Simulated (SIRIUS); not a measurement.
**W2C in SIRIUS: the effect of Hubbard term**

Crystal: W2C.

```
W C
1.0
     0.00000    3.64418    3.64418
     3.64418    0.00000    3.64418
     3.64418    3.64418    0.00000
W C
4 2
Direct
  0.12500 0.12500 0.12500
  0.62500 0.12500 0.12500
  0.12500 0.12500 0.62500
  0.12500 0.62500 0.12500
  0.50000 0.50000 0.50000
  0.75000 0.75000 0.75000
```

The cell was built by a generator and needn't be a form met in nature.

Alike in all runs:

* Program: SIRIUS 7.10.0
* Task: single point
* Functional: LDA
* Potentials or basis: PseudoDojo 0.4.1 PBE standard (scalar relativistic)
* Cutoff: 1127 eV
* Density cutoff: 4507 eV
* k mesh: 4 × 4 × 4
* Occupations: fermi-dirac, width 0.05 eV
* Spin: no spin polarisation
* Libxc names: ["XC_LDA_X", "XC_LDA_C_PW"]
* Energy tol: 1e-08 Ha
* Density tol: 1e-06
* Mixer: anderson
* Mixing beta: 0.7
* Max scf: 100
* Radial cutoff for the potentials' integrals: 6.5 bohr

```tsv
Hubbard term	pressure (GPa)
none	-8.3
W d U = 2 eV	-8.0
W d U = 4 eV	-6.9
W d U = 6 eV	-5.2
W d U = 8 eV	?
```

Task: What does the run with Hubbard term W d U = 8 eV give?

Result: Pressure -1.7 GPa.

Worked out: A parabola through the other rows of the pressure, of slope 1.4 GPa per eV there, extrapolates to -2.7 GPa, against the run's -1.7.

Caveats: all runs use coarse meshes; the potentials were made for another functional, which shifts forces and pressure; U without spin polarisation on a metal has little footing (some runs); the U is typed as a test and isn't derived for this compound (some runs).

Wall times with 6 atoms in the input: LDA single point, 2.2 min; LDA+U single point (4 runs), 4.6 to 6.5 min each. They ran on one thread of Arm Neoverse V1. Each time covers all that its run computed. The hosts were shared with other jobs.
